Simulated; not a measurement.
Input

```yaml
crystal:
  lattice:
    - [-2.1999784191, 2.1999784191, 1.2011882168]
    - [2.1999784191, -2.1999784191, 1.2011882168]
    - [2.1999784191, 2.1999784191, -1.2011882168]
  atoms:
    - { symbol: Co, position: [0.0, 0.0, 0.0], spin: 1.7 }
    - { symbol: Co, position: [0.75, 0.25, 0.5], spin: 1.7 }
hamiltonian:
  xc: r2scan
  pseudopotentials:
    kind: paw
    paw:
      Co: "pseudopotentials/Co.paw"
basis:
  ecutwfc: 500
  fft_grid_basis: typed
kpoints:
  mp_grid: { grid: [15, 15, 10], shift: [0, 0, 0] }
magnetization:
  spin_polarized: true
scf:
  occupations: { method: fermi_dirac, width: 0.05 }
relax:
  max_steps: 60
  f_tol: 0.01
  cell: {}
```

Terminal output

```
Warning: crystal.symmetry: narrowed to the stabiliser of the k-point mesh — unitary ops 16 → 4; excluded 12 operations that carry a point of the 15×15×10 mesh (shift [0, 0, 0]) off the mesh (the run samples exactly the mesh kpoints.mp_grid names, as under crystal.symmetry.detect: false, and its converged state has the mesh's symmetry, not the crystal's; ε∞, the Born charges and the force constants of a linear response (`dielectric:` by the response, `phonons.method: dfpt`) are averaged over those of the crystal's operations that the state keeps within a tolerance, where `mesh_tensors`, `unaveraged_element` or `gamma_mean_max_change_ev_ang2` stands beside them; a row that `dielectric.field_direction` solves alone is averaged likewise, with nothing beside; a Γ-centred mesh of equal divisions is mapped onto itself by every operation and keeps the whole group, as does a half-shifted one under kpoints.further_shifts: images)
Engine: dft, x86_64-unknown-linux-gnu
Pseudopotentials: kind: paw
Pseudopotential: Co, paw, valence charge 17, recommended cutoff 500 eV (meta_gga) 
Functional definition: r2SCAN
  parameter k0 = 0.174
  parameter k1 = 0.065
  parameter a1 = 4.9479
  exchange = r2scan_x(k0 = k0, k1 = k1, a1 = a1)
  correlation = r2scan_c
Crystal: 2 atoms, lattice volume = 23.255 Å³
Basis set: ecut = 500 eV, 601 PW (Γ), exchange–correlation on 100×100×100 points (64 copies of the dense FFT grid, shifted against one another)
Bands: 23, of which v1, the nominal top of the filled ones, is band 17 counted from 1 (16 counted from 0)
Symmetry: 4 space group operations
k-points: 608 of 2250
Non-local potential: Co, projectors of the file, l = 0: 3, l = 1: 2, l = 2: 3, l = 3: 1
PAW form: soft (Blöchl's): semilocal exchange-correlation on the pseudo side does not see the compensation charge
PAW frozen core: Co, regenerated for the run's functional (the file was generated under x = pbe(κ = 0.804, μ = 0.2195149727645171), c = pbe(β = 0.06672455060314922))
PAW one-centre angular grid: Co, 590 points (default); XC on 160 Gauss nodes
Initial density: superposition of atomic densities (chi_scale 0.1, normalization cell)
Starting moments: Σ|m| = 3.4 μB on 2 of 2 sites
Initial wavefunctions: pseudopotential atomic-orbital guess
Functional: x = r2scan, c = r2scan; τ floored in thin density (d = 2e-4 eV/Å³)
iter 1 solved again at ethr=2.42e-3 eV; its pass at ethr=3.10e-3 eV (dr2=8.22e-1 eV) is discarded
SCF iter   1: F=—  HF=-10260.267668 eV  |F-HF|=—  |Δ(HF+E_count)|=         —  Δρ=1.14e-1 (↑2.99e-2 ↓1.14e-1)  dr2=1.02e0  dr2_τ=1.72e-2  dr2_m=1.08e0  M=3.800 μB ∫|m|=3.887 μB  β_m=1.00  ethr=2.42e-3  ⟨swp⟩=2.7  Hψ=159655  notcnv=0
Mixer restart at iter 1: flushing history
SCF iter   2: F=—  HF=-10260.174464 eV  |F-HF|=—  |Δ(HF+E_count)|=   9.32e-2  Δρ=1.65e-2 (↑1.58e-2 ↓1.65e-2)  dr2=2.82e-2  dr2_τ=9.92e-3  dr2_m=3.20e-2  M=3.833 μB ∫|m|=4.037 μB  β_m=1.00  ethr=2.42e-3  ⟨swp⟩=3.3  Hψ=53526  notcnv=0  defer=41  κ⁻¹=1.0e0(r=1)
SCF iter   3: F=—  HF=-10261.285254 eV  |F-HF|=—  |Δ(HF+E_count)|=         —  Δρ=7.13e-2 (↑3.26e-2 ↓7.13e-2)  dr2=2.94e-1  dr2_τ=5.52e-3  dr2_m=5.30e-1  M=4.475 μB ∫|m|=4.702 μB  β_m=1.00  ethr=8.30e-5  ⟨swp⟩=2.9  Hψ=61378  notcnv=0  defer=369
Mixer restart at iter 3: flushing history
...
Crystal: 2 atoms, lattice volume = 21.513 Å³
iter 1 solved again at ethr=2.12e-7 eV; its pass at ethr=3.10e-3 eV (dr2=7.19e-5 eV) is discarded
SCF iter   1: F=—  HF=-10262.846354 eV  |F-HF|=—  |Δ(HF+E_count)|=         —  Δρ=6.58e-4 (↑4.96e-4 ↓6.58e-4)  dr2=7.22e-5  dr2_τ=4.01e-4  dr2_m=4.98e-5  M=3.664 μB ∫|m|=4.170 μB  β_m=1.00  ethr=2.12e-7  ⟨swp⟩=3.6  Hψ=174192  notcnv=0
SCF iter   2: F=—  HF=-10262.847136 eV  |F-HF|=—  |Δ(HF+E_count)|=   7.82e-4  Δρ=2.41e-4 (↑1.32e-4 ↓2.41e-4)  dr2=6.00e-6  dr2_τ=5.23e-7  dr2_m=1.99e-6  M=3.663 μB ∫|m|=4.169 μB  β_m=1.00  ethr=2.12e-7  ⟨swp⟩=2.0  Hψ=48835  notcnv=0  κ⁻¹=1.0e0(r=1)
SCF iter   3: F=—  HF=-10262.847152 eV  |F-HF|=—  |Δ(HF+E_count)|=   1.61e-5  Δρ=1.75e-4 (↑1.07e-4 ↓1.75e-4)  dr2=3.61e-6  dr2_τ=7.56e-8  dr2_m=3.61e-7  M=3.663 μB ∫|m|=4.169 μB  β_m=1.00  ethr=1.76e-8  ⟨swp⟩=2.2  Hψ=46895  notcnv=0  κ⁻¹=3.4e-3(r=2)
SCF iter   4: F=—  HF=-10262.847170 eV  |F-HF|=—  |Δ(HF+E_count)|=   1.82e-5  Δρ=1.20e-4 (↑8.58e-5 ↓1.20e-4)  dr2=1.60e-6  dr2_τ=3.18e-8  dr2_m=1.13e-7  M=3.662 μB ∫|m|=4.169 μB  β_m=1.00  ethr=1.06e-8  ⟨swp⟩=2.3  Hψ=43854  notcnv=0  κ⁻¹=6.2e-4(r=3)
Step cancelled. What follows is not a result of the run: it is the report of the last solve that finished, which converged after 9 SCF iterations.
Magnetization: 3.6676 μB (18.8338 up, 15.1662 down)
Absolute magnetization: 4.1746 μB (∫|ρ↑−ρ↓|, with the PAW one-centre terms)
Spin contamination: 0.1154 ħ² per cell (⟨S²⟩ above its minimum at these occupations)
Per-site moments (μB) at R_I (Å): [(1.9519259543205578, 0.9760627799776604), (1.9519259543205572, 0.9760627799776604)]
Free energy (F): -10262.846951 eV
Harris-Foulkes:  -10262.846951 eV  (|F-HF|=1.96e-8)
Internal energy: -10262.829415 eV  (E = F + TS)
E sigma→0 (E₀):  -10262.838183 eV
Entropy (-TS):   -0.017536 eV (-8.768 meV/atom)
Fermi energy:    19.266884 eV
--- Per-component energies (eV) ---
  E_band       = -532.477604
  E_kinetic    = 908.525182
  E_local      = -5658.828644  (includes V_loc(G=0)·N_el)
  E_nonlocal   = 914.580390
  E_hartree    = 2375.729565
  E_xc         = -315.363490
  E_vxc        = -459.962560  (∫ρ·V_xc dr)
  E_paw        = -3049.296807  (= ΣΔE_a)
  E_vpaw       = -1017.683321  (= ΣTr[D̂ρ^β])
  E_aug_tail   = 0.000151  (compensation charges beyond the density's cutoff)
  E_vtau       = 29.412973  (kinetic-family band-sum trace: ∫τ·v_τ [+ j·A + Jᵃ·Aᵃ] dr)
  E_ewald      = -5437.585350
  E_core_change = -0.590412  (= ΣΔE_core)
  E_smearing   = -0.017536  (= −TS)
  E_closure    = -0.000000  (closes the sum)
  Σ components = -10262.846951   (vs F -10262.846951, Δ=0.00e0)
--- Forces (eV/Å), atoms counted from 1 ---
  atom   1  Co    -0.00055622     0.00055622     0.00000000
  atom   2  Co     0.00055622    -0.00055622    -0.00000000
  max |Σ_I F_I| component: 0.00e0 eV/Å
--- Stress (GPa, compression-positive) ---
       -0.290017      -0.039197       0.264898
       -0.039197      -0.290017       0.264898
        0.264702       0.264702      -0.134248
  P = ⅓ Tr σ = -0.2381 GPa (-2.381 kbar)
--- Band table (eV; the first three rows and the last of 1216) ---
  k-point 0 ↑: bands = ["-81.4626", "-81.3942", "-43.4713", "-43.1815", "-43.1782", "-43.0740", "-43.0380", "-42.9530", "9.3827", "13.1522", "15.1692", "15.1811", "15.8567", "15.9894", "16.0216", "16.0340", "16.4241", "16.4719", "17.7464", "18.7062", "25.3400", "39.3255", "44.0617"]
  k-point 1 ↑: bands = ["-81.4564", "-81.3911", "-43.4593", "-43.1874", "-43.1810", "-43.0781", "-43.0547", "-42.9742", "9.7198", "13.3640", "15.0424", "15.0849", "15.7526", "16.0517", "16.1320", "16.1611", "16.4435", "16.5093", "16.7743", "20.0307", "25.4144", "36.5210", "43.4568"]
  k-point 2 ↑: bands = ["-81.4455", "-81.3898", "-43.4283", "-43.2037", "-43.1879", "-43.0980", "-43.0937", "-43.0302", "10.6761", "13.8910", "14.7234", "14.8426", "15.4816", "15.7258", "16.2999", "16.4700", "16.4958", "16.5059", "16.5835", "22.0425", "25.6393", "32.2469", "39.9331"]
  k-point 607 ↓: bands = ["-78.2808", "-78.2808", "-40.3645", "-40.3645", "-40.0402", "-40.0402", "-40.0257", "-40.0257", "14.3551", "14.3551", "16.1059", "16.1059", "18.5635", "18.5635", "19.9211", "19.9211", "20.3958", "20.3958", "20.6944", "20.6944", "27.2887", "27.2887", "38.6278"]
End of that report.
Error: SIGTERM received: cancelled by the caller after 4 completed SCF iterations
```

The run was cut off at its time limit.

A run of the r2SCAN relaxation behind this (2 atoms in its input) was stopped at its time limit after 30 min of wall time on one thread of Intel Xeon Platinum 8259CL (Skylake/Cascade Lake). The command was `dft run input.yaml --threads 1 --pin off --max-ram 3584MiB --backend cpu --events-out ev --progress --plain --runs-dir out`. The host was shared, and the program was a development build.
